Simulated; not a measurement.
Computed with DFT PBE, scalar-relativistic, plane waves, PAW. Settings: cutoff 420 eV, Γ-centred meshes spaced at most about 0.3 Å⁻¹ (2π included), Gaussian smearing. No spin polarisation.

All energies are static (0 K, no zero-point motion).

Two relaxed structures of ScAlN2:

A.

```yaml
crystal:
  lattice:
    - [3.27768, 0.00000, 0.00000]
    - [0.00000, 3.27768, 0.00000]
    - [0.00000, 0.00000, 4.67976]
  atoms:
    - { symbol: Sc, position: [0.00000, 0.00000, 0.00000] }
    - { symbol: Al, position: [0.50000, 0.50000, 0.50000] }
    - { symbol: N, position: [0.50000, 0.00000, 0.27549] }
    - { symbol: N, position: [0.00000, 0.50000, 0.72451] }
```

B.

```yaml
crystal:
  lattice:
    - [3.05949, 0.00000, 0.00000]
    - [0.00000, 3.05949, 0.00000]
    - [0.00000, 0.00000, 4.34613]
  atoms:
    - { symbol: Sc, position: [0.00000, 0.00000, 0.00000] }
    - { symbol: Al, position: [0.50000, 0.50000, 0.50000] }
    - { symbol: N, position: [0.00000, 0.00000, 0.50000] }
    - { symbol: N, position: [0.50000, 0.50000, 0.00000] }
```

Question: Which is lower in energy, and by how much?

Answer: A is lower, by 6 meV/atom. A has Sc and Al ordered on zinc blende sites, space group P-4m2 (No. 115), 12.6 Å³/atom and a gap of 2.18 eV on its mesh; B has Sc and Al ordered on rock salt sites, space group P4/mmm (No. 123), 10.2 Å³/atom and a gap of 0.75 eV. Counting N atoms around Al and Sc (those within 1.25 times the shortest such distance or 1.15 times the sum of covalent radii), A has Sc 4, Al 4 and B has Sc 6, Al 6. The lower one is the more open, so pressure narrows the difference. Both come from invented guesses. The lowest form computed isn't among them: it has Sc and Al ordered on rock salt sites, space group R-3m (No. 166), 10.0 Å³/atom and lies 94 meV/atom below the best shown.

Kohn–Sham gaps at this level usually fall short of measured ones. Cells relaxed within their symmetry can be saddle points. Some candidate types were left out of the draw beforehand, so a known form may be missing.
